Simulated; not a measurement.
Computed with DFT PBE, scalar-relativistic, plane waves, PAW. Settings: cutoff 420 eV, Γ-centred meshes spaced at most about 0.3 Å⁻¹ (2π included), Gaussian smearing. No spin polarisation.

Temperature and zero-point effects are left out.

Question: Which of these relaxed structures of Be3ZnSe4 is the lowest in energy?
A.

Space group P-4m2 (No. 115). a = 3.747 Å, b = 3.747 Å, c = 10.716 Å, α = 90.00°, β = 90.00°, γ = 90.00°
```csv
atom,site,symmetry,x,y,z
Be,2f,2mm.,0.5000,0.5000,0.7374
Be,1d,-4m2,0.0000,0.0000,0.5000
Zn,1a,-4m2,0.0000,0.0000,0.0000
Se,2g,2mm.,0.0000,0.5000,0.8543
Se,2g,2mm.,0.5000,0.0000,0.6186
```

B.

Space group R3m:H (No. 160). a = 3.757 Å, b = 3.757 Å, c = 37.014 Å, α = 90.00°, β = 90.00°, γ = 120.00°
```
atom  site  symmetry       x       y       z
  Be    3a        3m  0.6667  0.3333  0.0870
  Be    3a        3m  0.3333  0.6667  0.1670
  Be    3a        3m  0.0000  0.0000  0.2469
  Zn    3a        3m  0.0000  0.0000  0.0013
  Se    3a        3m  0.0000  0.0000  0.0677
  Se    3a        3m  0.6667  0.3333  0.1475
  Se    3a        3m  0.3333  0.6667  0.2275
  Se    3a        3m  0.0000  0.0000  0.3071
```

Answer: A. The other, B, lies 13 meV/atom higher. Counting Se atoms around Be and Zn (those within 1.25 times the shortest such distance or 1.15 times the sum of covalent radii): A has Be 4, Zn 4; B has Be 4, Zn 4. Both come from invented guesses. The lowest form computed isn't among them: it has Be and Zn ordered on zinc blende sites, space group I-42m (No. 121), 18.8 Å³/atom and lies 6 meV/atom below the best shown.

Cells relaxed within their symmetry can be saddle points. Some types were kept out of the candidates beforehand, so the set may lack a known form.
